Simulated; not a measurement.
# Convergence of FeP

```yaml
crystal:
  lattice:
    - [0.00000, 2.34567, 2.34567]
    - [2.34567, 0.00000, 2.34567]
    - [2.34567, 2.34567, 0.00000]
  atoms:
    - { symbol: Fe, position: [0.00000, 0.00000, 0.00000] }
    - { symbol: P, position: [0.50000, 0.50000, 0.50000] }
```

Atoms are numbered in the order listed.

The conventional cell has a = 4.691 Å, b = 4.691 Å, c = 4.691 Å, α = 90.00°, β = 90.00°, γ = 90.00°. Fe (atom 1) has 6 P at 2.35 Å as nearest neighbours. P (atom 2) is surrounded by 6 Fe at 2.35 Å.

The cell was built from the rocksalt type and relaxed in the same program, and has space group Fm-3m; it needn't be a known or the stable phase.

Other magnetic orders may lie lower; this is the state that the run reached.

These are results of DFT, PBE, all-electron LAPW, scalar-relativistic, not measurements.

Settings: a Γ-centred 13×13×13 k mesh, Fermi–Dirac smearing of 0.05 eV, basis error target 1 meV/atom, spin-polarised from start moments Fe1 3 μB. One setting is then changed at a time.

```json
{"basis error target (meV/atom)": "1 (base)", "free energy less the base's (meV/atom)": "0.0", "P (GPa)": "0.06", "moment (μB)": "1.788", "cutoff chosen (eV)": "281"}
{"basis error target (meV/atom)": "3", "free energy less the base's (meV/atom)": "?", "P (GPa)": "0.07", "moment (μB)": "1.788", "cutoff chosen (eV)": "243"}
{"basis error target (meV/atom)": "10", "free energy less the base's (meV/atom)": "2.8", "P (GPa)": "?", "moment (μB)": "1.788", "cutoff chosen (eV)": "205"}
{"basis error target (meV/atom)": "30", "free energy less the base's (meV/atom)": "9.5", "P (GPa)": "0.24", "moment (μB)": "1.789", "cutoff chosen (eV)": "171"}
{"basis error target (meV/atom)": "0.1", "free energy less the base's (meV/atom)": "-0.3", "P (GPa)": "0.05", "moment (μB)": "1.788", "cutoff chosen (eV)": "367"}
```

(1) Fill in "free energy less the base's (meV/atom)" for the row "3".

(2) What belongs in the row "10", column "P (GPa)"?

## Answers

(1) 0.6.

(2) 0.12.

Cost: 5 timed runs behind this (inputs of 2 atoms) took 15 to 52 s of wall time each (median 25 s), on one thread (processor not recorded). The program was a development build.
